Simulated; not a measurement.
Density of states of a SiGe cell (elements on a diamond lattice, relaxed), per eV and atom, broadened by Gaussian smearing of width 0.1 eV and averaged over bins of 0.2 eV, from 8 eV under the Fermi level at most up to where the solved bands end.

Method: DFT PBEsol, scalar-relativistic, plane waves, PAW.

Plane waves to 420 eV, a k mesh through Γ of 6×5×4 on the computed 20-atom cell and Gaussian smearing (0.02 eV); no spin polarisation.

```
Si Ge
1.0
     2.77088    2.77178    5.54206
    -2.77393   -2.77276    5.54411
     8.31380   -5.54214    2.76973
Si Ge
10 10
Cartesian
  5.5810 -2.8075 2.7880
  2.7537 2.7529 5.5218
  5.5125 -0.0053 5.5236
  5.4937 -2.7230 8.3302
  4.1058 -4.1054 9.6711
  6.9371 -4.1633 12.4996
  1.3807 -1.3786 9.7330
  4.1843 -1.3751 6.9190
  4.1719 -4.1738 4.1121
  1.4041 1.4040 6.9158
  5.5217 -5.5647 5.5229
  5.5019 -5.4632 11.0825
  0.0287 -2.7633 8.3200
  2.8351 -2.7945 5.5378
  8.3113 -5.5022 8.3180
  2.7517 -0.0226 8.2907
  6.8692 -4.1023 6.9387
  6.8888 -6.9262 9.6892
  1.4145 -4.2226 6.9210
  1.3917 -1.3945 4.1610
```

```
E − E_F (eV) total Si 3p Ge 4p Si 3s Ge 4s
       -7.95  0.249  0.050  0.051  0.061  0.085
       -7.75  0.296  0.067  0.065  0.067  0.095
       -7.55  0.503  0.133  0.121  0.108  0.138
       -7.35  0.537  0.151  0.132  0.130  0.120
       -7.15  0.391  0.113  0.095  0.106  0.075
       -6.95  0.314  0.091  0.077  0.084  0.059
       -6.75  0.251  0.072  0.060  0.062  0.055
       -6.55  0.266  0.075  0.064  0.069  0.056
       -6.35  0.224  0.067  0.053  0.059  0.043
       -6.15  0.176  0.052  0.042  0.045  0.036
       -5.95  0.171  0.052  0.041  0.044  0.032
       -5.75  0.143  0.043  0.034  0.036  0.028
       -5.55  0.135  0.041  0.033  0.031  0.029
       -5.35  0.110  0.036  0.027  0.026  0.020
       -5.15  0.121  0.040  0.028  0.030  0.021
       -4.95  0.113  0.039  0.027  0.026  0.019
       -4.75  0.178  0.081  0.061  0.022  0.014
       -4.55  0.443  0.228  0.179  0.019  0.014
       -4.35  0.625  0.303  0.269  0.028  0.022
       -4.15  0.476  0.224  0.204  0.025  0.020
       -3.95  0.540  0.245  0.233  0.032  0.027
       -3.75  0.552  0.260  0.241  0.026  0.022
       -3.55  0.592  0.291  0.253  0.023  0.020
       -3.35  0.613  0.301  0.266  0.021  0.021
       -3.15  0.698  0.342  0.311  0.020  0.019
       -2.95  0.750  0.368  0.340  0.019  0.018
       -2.75  0.662  0.317  0.307  0.016  0.016
       -2.55  0.650  0.307  0.306  0.017  0.014
       -2.35  0.640  0.292  0.317  0.013  0.012
       -2.15  0.623  0.281  0.315  0.011  0.011
       -1.95  0.534  0.236  0.278  0.008  0.007
       -1.75  0.553  0.238  0.295  0.008  0.007
       -1.55  0.492  0.204  0.269  0.007  0.007
       -1.35  0.357  0.145  0.198  0.005  0.005
       -1.15  0.212  0.089  0.115  0.003  0.003
       -0.95  0.201  0.080  0.114  0.002  0.002
       -0.75  0.161  0.065  0.090  0.001  0.001
       -0.55  0.091  0.039  0.049  0.001  0.001
       -0.35  0.037  0.015  0.021  0.000  0.000
       -0.15  0.010  0.004  0.006  0.000  0.000
        0.05  0.004  0.001  0.001  0.000  0.001
        0.25  0.060  0.019  0.016  0.007  0.011
        0.45  0.136  0.043  0.035  0.017  0.026
        0.65  0.248  0.078  0.066  0.031  0.047
        0.85  0.315  0.099  0.082  0.043  0.055
        1.05  0.437  0.146  0.111  0.051  0.075
```

The columns after the total are the largest Löwdin projections on the valence shells of the potentials, so they needn't add up, and the weight of a shell that a potential lacks goes to other orbitals. The cell has a gap on the mesh of 0.45 eV.

An odd mesh misses points on the zone edge, so a gap read on it can be too wide.

Cost: 2 runs of about 11 core-minutes in all (earlier runs that led there not counted), on Arm Neoverse V2 (shared hosts).